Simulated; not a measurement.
# BaO: a listed cell, distorted in several ways

How do energy, forces, pressure and gap of BaO change under random distortions, swapped elements? Each case is one self-consistent run.

Computed with an electronic-structure code (DFT PBE, scalar-relativistic, plane waves, PAW, unless a step's input says otherwise).

1 further run of the same task is left out (set aside as unsound or not needed).

## 1. Starting point

Symmetry: Fm-3m, No. 225, cubic system. Conventional cell: a = 5.500 Å, b = 5.500 Å, c = 5.500 Å, α = 90.00°, β = 90.00°, γ = 90.00°. Ba (site symmetry m-3m) has 6 O at 2.75 Å as nearest neighbours. Around O (site symmetry m-3m) lie 6 Ba at 2.75 Å.

Structure file:

```xyz
2
Lattice="0.0000 2.7500 2.7500 2.7500 0.0000 2.7500 2.7500 2.7500 0.0000" Properties=species:S:1:pos:R:3 pbc="T T T"
Ba    0.0000    0.0000    0.0000
O     2.7500    2.7500    2.7500
```

The structure comes from the Crystallography Open Database.

## 2. Random moves and strain, cell strained

What differs from the listed cell: strain xx, yy, zz, yz, xz, xy = +3.7, +0.5, -2.1, +0.8, -0.8, -1.5 %; atoms moved by 0.15 Å root mean square, at most 0.15 Å.

input.yaml reads:

```yaml
crystal:
  lattice:
    - [-0.06391, 2.784485, 2.712655]
    - [2.8282375, -0.0198275, 2.6685725]
    - [2.8092075, 2.7213725, -0.0007975]
  atoms:
    - { symbol: Ba, position: [-0.0090654545, 0.0110872727, 0.0361927273] }
    - { symbol: O, position: [0.5090654545, 0.4889127273, 0.4638072727] }
basis:
  ecutwfc: 420
kpoints:
  mp_grid: { grid: [8, 8, 8] }
hamiltonian:
  xc: pbe
scf:
  occupations: { method: gaussian, width: 0.02 }
output:
  forces: true
  stress: true
  eigenvalues: true
  populations: true
```

Run with:

```console
$ dft run input.yaml --threads 1 --pin off --max-ram 1331MiB --backend cpu --events-out ev --progress --plain --runs-dir out
```

## 3. Substitution of an element, cell strained: O → S, first probe

input.yaml reads:

```yaml
crystal:
  lattice:
    - [0.0, 2.8724446014, 2.8724446014]
    - [2.8724446014, 0.0, 2.8724446014]
    - [2.8724446014, 2.8724446014, 0.0]
  atoms:
    - { symbol: Ba, position: [0.0, 0.0, 0.0] }
    - { symbol: S, position: [0.5, 0.5, 0.5] }
basis:
  ecutwfc: 420
kpoints:
  mp_grid: { grid: [6, 6, 6] }
hamiltonian:
  xc: pbe
scf:
  occupations: { method: gaussian, width: 0.1 }
output:
  forces: true
  stress: true
  eigenvalues: true
```

## 4. Substitution of an element, cell strained: O → S

Edit input.yaml of step 3 so:

```diff
@@ -11,3 +11,3 @@
 kpoints:
-  mp_grid: { grid: [6, 6, 6] }
+  mp_grid: { grid: [8, 8, 8] }
 hamiltonian:
@@ -15,3 +15,3 @@
 scf:
-  occupations: { method: gaussian, width: 0.1 }
+  occupations: { method: gaussian, width: 0.02 }
 output:
@@ -20 +20,2 @@
   eigenvalues: true
+  populations: true
```

## 5. Random moves and strain, cell strained

input.yaml reads:

```yaml
crystal:
  lattice:
    - [-0.00803, 2.8473225, 2.822545]
    - [2.827, -0.00418, 2.818695]
    - [2.815175, 2.8316475, 0.007645]
  atoms:
    - { symbol: Ba, position: [0.0269054545, -0.0686981818, -0.0103090909] }
    - { symbol: O, position: [0.4730945455, 0.5686981818, 0.5103090909] }
basis:
  ecutwfc: 420
kpoints:
  mp_grid: { grid: [8, 8, 8] }
hamiltonian:
  xc: pbe
scf:
  occupations: { method: gaussian, width: 0.02 }
output:
  forces: true
  stress: true
  eigenvalues: true
```

Q: Predict the outcome of this session. Wanted: for each run, case; energy; pressure; largest force.

**Answer**, as computed:

| step | case | energy (meV/atom) | pressure (GPa) | largest force (eV/Å) | gap on the mesh (eV) |
| --- | --- | --- | --- | --- | --- |
| 2 | random moves and strain, cell strained | +0.0 | 2.5 | 0.13 | 2.22 |
| 4 | substitution of an element, cell strained: O → S | n/a | 29.7 | 0.00 | 0.99 |
| 5 | random moves and strain, cell strained | +41.0 | 0.6 | 0.72 | 2.48 |

Energies are counted from step 2, with the smearing taken to zero. Other atoms or functionals have another zero of energy (n/a). 

**Reading.** Among the distorted cells of the listed formula and level the largest force, 0.72 eV/Å, comes in step 5, shared by 2 atoms. Among the distorted cells of the listed formula and level the gap runs from 2.22 eV to 2.48 eV.

These are semilocal Kohn-Sham gaps, which aren't the measured quantity. Such gaps usually fall short of the measured ones.

Run times: 4 timed runs behind this (PBE single point; inputs of 2 atoms) took 0.54 to 9.4 s of wall time each, on one thread (processor not recorded). The program was a development build.
